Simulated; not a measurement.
Computed with DFT PBE, scalar-relativistic, plane waves, PAW. All cells share a 420 eV cutoff and Γ-centred k meshes spaced about 0.3 Å⁻¹ or finer (0.25 for metals, 2π included). No spin polarisation.

Relaxed structures of Sb3Se2, with energies over the first row. Coordination counts Se atoms around Sb (those within 1.25 times the shortest such distance or 1.15 times the sum of covalent radii, 1.27 where that leaves under three; a plus sign parts nearer from farther groups; the shortest distance is added where it exceeds 1.18 times the sum of covalent radii; a slash parts the counts of unlike sites).

```tsv
#	form	sites	V (Å³/atom)	coordination	ΔE (meV/atom)
1	anti-tetradymite type, R-3m	Sb 6c, 3a; Se 6c	28.6	Sb 3 from 3.3 Å/6	0
2	P-3m1	Sb 1b, 2d; Se 2d	29.0	Sb 3+1 from 3.5 Å/6	25
3	R-3m	Sb 6c, 3a; Se 6c	27.6	Sb 3/6 from 4.2 Å	100
4	P4mm	Sb 1b, 2c; Se 1a, 1b	35.5	Sb 2/4	174
```

A further structure, relaxed alike:

```yaml
crystal:
  lattice:
    - [2.12580, 1.22733, 17.45845]
    - [-2.12580, 1.22733, 17.45845]
    - [0.00000, -2.45467, 17.45845]
  atoms:
    - { symbol: Sb, position: [0.75137, 0.75137, 0.75137] }
    - { symbol: Sb, position: [0.45228, 0.45228, 0.45228] }
    - { symbol: Sb, position: [0.34942, 0.34942, 0.34942] }
    - { symbol: Sb, position: [0.65058, 0.65058, 0.65058] }
    - { symbol: Sb, position: [0.54772, 0.54772, 0.54772] }
    - { symbol: Sb, position: [0.24863, 0.24863, 0.24863] }
    - { symbol: Se, position: [0.05230, 0.05230, 0.05230] }
    - { symbol: Se, position: [0.15027, 0.15027, 0.15027] }
    - { symbol: Se, position: [0.84973, 0.84973, 0.84973] }
    - { symbol: Se, position: [0.94770, 0.94770, 0.94770] }
```

Q: Place it among the others.

A: It falls between rows 3 and 4, 133 meV/atom above row 1, with space group R-3m (No. 166) and 27.3 Å³/atom. Counting Se atoms around Sb, this cell has Sb 3/3 from 3.1 Å and row 1 has Sb 3 from 3.3 Å/6. This cell and row 1 both hold Sb–Sb nets. Sb on its first site has 3 Se at 2.98 Å and 3 Sb at 3.04 Å; Sb on its second site is surrounded by 3 Se at 2.95 Å and 3 Sb at 3.04 Å; Sb on its third site has 3 Sb at 2.98 Å and 3 Se at 3.10 Å; Se on its first site has 6 Sb at 2.98–3.10 Å; 1 more site not described.

The k mesh leaves some 4 meV/atom of noise in the energy of each metallic cell. Spin–orbit coupling, which can matter for Sb, is left out. In R-3m at 28.6 Å³/atom, P-3m1, R-3m at 27.6 Å³/atom, P4mm an odd number of electrons in the primitive cell allows no gap without spin; a larger cell or a magnetic state could open one. Cells relaxed within their symmetry can be saddle points.

Run times: 5 of the runs behind this (PBE cell relaxation; inputs of 5 to 10 atoms) took 88 s to 14 min of wall time each (median 3.3 min), on one thread of Intel Xeon 6975P-C (Granite Rapids). Launch command: `dft run input.yaml --threads 1 --pin off --max-ram 2560MiB --backend cpu --events-out ev --progress --plain --runs-dir out`. The hosts were shared with other jobs. The program was a development build.
